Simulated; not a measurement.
The calculation used DFT PBE, scalar-relativistic, plane waves, PAW. Settings: cutoff 420 eV, Γ-centred meshes spaced at most about 0.3 Å⁻¹, and about 0.25 Å⁻¹ or finer for metals (2π included), Gaussian smearing. No spin polarisation.

Each guess is relaxed in cell and atoms at zero pressure, on a coarse mesh first where it starts far from rest and then on a converged one. The steps can't lower the symmetry of the start, but it can rise. Energies are static (0 K, no zero-point motion).

Two unrelaxed guesses for Be₃CdSe:

A.

Space group Pm-3m (No. 221). a = 4.344 Å, b = 4.344 Å, c = 4.344 Å, α = 90.00°, β = 90.00°, γ = 90.00°
| atom | site | symmetry | x | y | z |
| --- | --- | --- | --- | --- | --- |
| Be | 3c | 4/mm.m | 0.5000 | 0.0000 | 0.5000 |
| Cd | 1b | m-3m | 0.5000 | 0.5000 | 0.5000 |
| Se | 1a | m-3m | 0.0000 | 0.0000 | 0.0000 |

B.

Space group P4mm (No. 99). a = 3.900 Å, b = 3.900 Å, c = 3.965 Å, α = 90.00°, β = 90.00°, γ = 90.00°
```tsv
atom	site	symmetry	x	y	z
Be	1b	4mm	0.5000	0.5000	0.0440
Be	2c	2mm.	0.5000	0.0000	0.5400
Cd	1b	4mm	0.5000	0.5000	0.5000
Se	1a	4mm	0.0000	0.0000	0.0180
```

Question: Which guess leads to the lower structure, and by how much?

Answer: B ends lower, by 0.73 eV/atom. A: Pm-3m at 16.4 Å³/atom → Pm-3m (antiperovskite type) at 18.2 Å³/atom; B: P4mm at 12.1 Å³/atom → P4mm at 14.6 Å³/atom. Counting Be or Cd atoms around Se (for each partner element, those within 1.25 times its shortest distance or 1.15 times the sum of covalent radii, where it is the nearest in units of that sum or under 1.3; the shortest distance is added where it is long for a bond), the end of A has Se 12 from 3.2 Å and the end of B has Se 8. End of A. Conventional cell: a = 4.495 Å. Around Be lie 2 Cd at 2.25 Å, 4 Se at 3.18 Å and 8 Be at 3.18 Å; around Cd lie 6 Be at 2.25 Å; Se has 12 Be at 3.18 Å (long contacts). End of B. Conventional cell: a = 3.189 Å, c = 7.167 Å. Around Be on a site of symmetry 2mm lie 4 Be at 2.25 Å, 2 Be at 2.43 Å, 2 Cd at 2.72 Å and 2 Se at 3.15 Å; Cd has 4 Be at 2.72 Å, 1 Be at 3.12 Å, 4 Se at 3.18 Å and 4 Cd at 3.19 Å; Se has 4 Be at 2.42 Å, 4 Be at 3.15 Å, 4 Cd at 3.18 Å and 4 Se at 3.19 Å; 1 more site not described.

Ends held by symmetry can be saddle points. Even the lowest of the cells shown lies +0.38 eV/atom against the elements. Some structure types and database cells were kept out of the candidates from the start, so a known form may be missing.
